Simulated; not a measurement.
# CaFeAsF: the cost of one run

Computed with an electronic-structure code (DFT PBE+U (U_eff = 4 eV on Fe 3d), scalar-relativistic, plane waves, PAW, unless a step's input says otherwise).

These runs use a low cutoff (300 eV) and a coarse mesh on purpose, to show what cheap settings give: their numbers aren't properties of the material.

## Step 1: The system as given

Symmetry: P4/nmm, No. 129, tetragonal system. Conventional cell: a = 3.877 Å, b = 3.877 Å, c = 8.585 Å, α = 90.00°, β = 90.00°, γ = 90.00°. As (site symmetry 4mm) is surrounded by 4 Fe at 2.40 Å. Around Fe (site symmetry -4m2) lie 4 As at 2.40 Å and 4 Fe at 2.74 Å. Around Ca (site symmetry 4mm) lie 4 F at 2.34 Å. F (site symmetry -4m2) has 4 Ca at 2.34 Å as nearest neighbours.

Structure file:

```
As Fe Ca F
1.0
     3.87740    0.00000    0.00000
     0.00000    3.87740    0.00000
     0.00000    0.00000    8.58550
As Fe Ca F
2 2 2 2
Direct
  0.50000 0.00000 0.16461
  0.00000 0.50000 0.83539
  0.00000 0.00000 0.00000
  0.50000 0.50000 0.00000
  0.00000 0.50000 0.34801
  0.50000 0.00000 0.65199
  0.00000 0.00000 0.50000
  0.50000 0.50000 0.50000
```

The moments start at Fe 4.00 μB.

## Step 2: First run, at the start cell

File input.yaml:

```yaml
crystal:
  lattice:
    - [3.8774, 0.0, 0.0]
    - [0.0, 3.8774, 0.0]
    - [0.0, 0.0, 8.5855]
  atoms:
    - { symbol: As, position: [0.5, 0.0, 0.16461] }
    - { symbol: As, position: [0.0, 0.5, 0.83539] }
    - { symbol: Fe, position: [0.0, 0.0, 0.0], spin: 4.0 }
    - { symbol: Fe, position: [0.5, 0.5, 0.0], spin: 4.0 }
    - { symbol: Ca, position: [0.0, 0.5, 0.34801] }
    - { symbol: Ca, position: [0.5, 0.0, 0.65199] }
    - { symbol: F, position: [0.0, 0.0, 0.5] }
    - { symbol: F, position: [0.5, 0.5, 0.5] }
basis:
  ecutwfc: 300
  ecutrho_ratio: 4
kpoints:
  mp_grid: { grid: [4, 4, 2] }
hamiltonian:
  xc: pbe
  hubbard: { sites: [{ species: Fe, l: d, u_eff: 4.0 }] }
scf:
  occupations: { method: gaussian, width: 0.05 }
output:
  forces: true
  stress: true
  eigenvalues: true
  populations: true
  hubbard: { sites: [{ species: Fe, l: d }] }
magnetization:
  spin_polarized: true
```

Run with:

```
dft run input.yaml --threads 2 --pin off --max-ram 5120MiB --backend cpu --events-out ev --progress --plain --runs-dir out
```

What time and memory should one allow on 2 threads of Intel Xeon 6975P-C (Granite Rapids), shared host?

About 82 s, with a peak of 0.96 GiB.
